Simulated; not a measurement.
# A series in volume per atom on ZnSnP₂

Density functional stress and forces at fixed atoms, pressure and stress positive in compression, spin-unpolarised plane waves. The results are calculated, by an electronic-structure code.

Cell of the first row (space group R3m, No. 160):
```
CELL_PARAMETERS angstrom
1.96090 1.13210 6.39900
-1.96090 1.13210 6.39900
0.00000 -2.26430 6.39900
ATOMIC_POSITIONS crystal
Zn 0.00859 0.00859 0.00859
Sn 0.49221 0.49221 0.49221
P 0.36587 0.36587 0.36587
P 0.88333 0.88333 0.88333
```

Settings of every row: periodic directions 3; functional PBE; spin orbit no; potentials PAW; wave cutoff 420 eV; k mesh 8x8x8; smearing width 0.02 eV.

Limits: small gap without spin-orbit coupling; the cell comes from a prototype or a list of computed structures and needn't be the stable phase.

Limits of some rows: metal, k mesh may be coarse (row 3, 4, 5).

| row | volume per atom (Å³) | pressure (GPa) |
| --- | --- | --- |
| 1 | 21.309 | 6.82 |
| 2 | 21.637 | ? |
| 3 | 22.303 | 3.05 |
| 4 | 22.64 | 1.97 |
| 5 | 23.327 | 0.01 |

Question: what pressure should row 2 give?

Worked fit of pressure. Take u = (V_r/V)^(2/3) − 1 with V_r = 22.471 Å³ an atom, which is twice the finite (Eulerian) strain; such expansions in the strain, on which the Birch-Murnaghan equation of state is built, carry the rest volume and the bulk modulus. The shown rows have u = 0.03603, 0.00502, -0.00498, -0.02462. Least squares give pressure = 2.5 + 108.73 × u + 310 × u² GPa; a straight line predicts inner rows, each left out in turn, worse (root mean square 0.18 against 0.0077 GPa). All shown rows lie on it to the printed digit. The withheld row has u = 0.02553, so the fit gives 2.5 + 108.73 × (0.02553) + 310 × (0.02553)² = 5.48 GPa.

The calculation gave 5.48 GPa. The fit meets it to the printed digit.

Wall time of the runs with 4 atoms in the input: PBE single point (4 runs), 11 to 16 s each on 2 to 4 threads; PBE band structure, 22 s on 2 threads. They ran on AMD EPYC 7571 or Arm Neoverse N1 (where recorded). Launch command of the longest: `dft run input.yaml --threads 2 --pin off --max-ram 2211MiB --backend cpu --events-out ev --progress --plain --runs-dir out`. Each time covers all that its run computed. Some hosts were shared, so the times are rough. The program was a development build.
